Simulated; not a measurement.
All numbers below come from DFT PBE, scalar-relativistic, plane waves, PAW. Settings: cutoff 420 eV, Γ-centred meshes spaced at most about 0.3 Å⁻¹, and about 0.25 Å⁻¹ or finer for metals (2π included), Gaussian smearing. No spin polarisation.

Temperature and zero-point effects are left out.

Question: Order these relaxed structures of Al₃SiNO by energy, lowest first, with the energy over the lowest of them.
A.

```xyz
6
Lattice="3.5608 0.0000 0.0000 0.0000 4.8661 0.0000 -0.5159 0.0000 5.1077" Properties=species:S:1:pos:R:3 pbc="T T T"
Al    2.7494    0.0000    3.8235
Al    0.2955    0.0000    1.2842
Al   -0.2579    2.4330    2.5539
Si    0.0000    2.4330    0.0000
N     1.7804    2.4330    0.0000
O     1.5225    0.0000    2.5539
```

B.

```xyz
6
Lattice="2.6657 1.5390 2.9387 -2.6657 1.5390 2.9387 0.0000 -3.0781 2.9387" Properties=species:S:1:pos:R:3 pbc="T T T"
Al   -1.3046   -0.7532    4.3257
Al    1.3046   -0.7532    4.3257
Al    0.0000    1.5065    4.3257
Si    0.0000    0.0000    1.4324
N     0.0000    0.0000    5.8807
O     0.0000    0.0000    8.3620
```

C.

```xyz
6
Lattice="3.3234 0.0000 0.0000 0.0000 5.0882 0.0000 0.0000 0.0000 5.2512" Properties=species:S:1:pos:R:3 pbc="T T T"
Al    1.6617    0.0000    4.0227
Al    1.6617    0.0000    1.2285
Al    1.6617    2.5441    2.6256
Si    1.6617    2.5441    0.0000
N     0.0000    0.0000    0.0000
O     0.0000    2.5441    2.6256
```

Answer: B (0 meV/atom), C (409 meV/atom), A (533 meV/atom). Forms: B R3m; C Pmmm; A P2/m. All come from invented guesses. The lowest form computed isn't among them: it has space group P2/m (No. 10), 14.9 Å³/atom and lies 34 meV/atom below the best shown.

Cells relaxed within their symmetry can be saddle points. Some structure types and database cells were kept out of the candidates from the start, so a known form may be missing.
